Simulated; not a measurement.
Structure: MoSTe as a Janus 2H monolayer, at its r2SCAN minimum. In-plane lattice: a = 3.368 Å, b = 3.368 Å, γ = 120.0°; thickness between the outer nuclei 3.35 Å. Mo has 3 S at 2.43 Å and 3 Te at 2.71 Å; S has 3 Mo at 2.43 Å; Te has 3 Mo at 2.71 Å.

```cif
data_structure
_symmetry_space_group_name_H-M 'P 1'
_symmetry_Int_Tables_number 1
_cell_length_a 3.3676
_cell_length_b 3.3676
_cell_length_c 31.0534
_cell_angle_alpha 90.000
_cell_angle_beta 90.000
_cell_angle_gamma 120.000
_cell_volume 304.98
loop_
_atom_site_label
_atom_site_type_symbol
_atom_site_fract_x
_atom_site_fract_y
_atom_site_fract_z
_atom_site_occupancy
Mo1 Mo 0.33333 0.66667 0.29433 1
S1 S 0.66667 0.33333 0.34149 1
Te1 Te 0.66667 0.33333 0.23366 1
```
Two periodic directions, a and b.

4 runs of a plane-wave code on this cell differ in the functional (and in the settings that go with it). Levels are in eV from each run's valence top; v1 is the last filled band, c1 the first empty one.

Run A, mean stress -3.8 N/m (compression positive):
```tsv
point	v5	v3	v1	c1	c2	c3
Γ	-2.84	-1.14	0.00	2.44	2.44	3.45
M	-3.85	-2.05	-0.76	1.49	1.67	3.02
K	-4.25	-3.17	-0.44	0.94	2.08	2.73
```

Run B, mean stress -1.0 N/m (compression positive):
```tsv
point	v5	v3	v1	c1	c2	c3
Γ	-3.19	-1.25	0.00	3.10	3.10	4.18
M	-4.28	-2.33	-0.92	2.08	2.30	3.83
K	-4.63	-3.52	-0.42	1.47	2.73	3.45
```

Run C, mean stress -2.3 N/m (compression positive):
```tsv
point	v5	v3	v1	c1	c2	c3
Γ	-3.30	-1.26	0.00	3.82	3.82	4.80
M	-4.47	-2.38	-0.89	2.76	2.99	4.50
K	-4.78	-3.63	-0.39	2.09	3.41	4.18
```

Run D, mean stress 0.0 N/m (compression positive):
```tsv
point	v5	v3	v1	c1	c2	c3
Γ	-3.04	-1.22	0.00	2.56	2.56	3.63
M	-4.07	-2.23	-0.87	1.59	1.79	3.28
K	-4.45	-3.37	-0.44	1.03	2.22	2.88
```

Problem. Match the runs to LDA, r2SCAN, r2SCANh, PBE0.

Solution. A is LDA, B is r2SCANh, C is PBE0, D is r2SCAN. In order of the gap: LDA 0.94, r2SCAN 1.03, r2SCANh 1.47, PBE0 2.09 eV. The stress vanishes for r2SCAN, which relaxed the cell.

Values at 0 K without nuclear motion; spin polarisation is off, and the phase may be a hypothetical one.

No spin-orbit coupling is included; it can move band edges with weight on the heavy atoms by tenths of an eV.

The stress of a hybrid is loosely converged in these runs.

The meshes of the hybrids are coarse, so their gaps aren't converged to the digits shown.

Wall times with 3 atoms in the input, where recorded: LDA single point, 6.4 s; PBE band structure, 7.4 s; r2SCAN single point, 14 s. They ran on 2 threads (processor not recorded). Launch command: `dft run input.yaml --threads 2 --pin off --max-ram 18432MiB --backend cpu --events-out ev --progress --plain --runs-dir out`. The times give a sense of scale, and aren't a controlled comparison. The program was a development build.
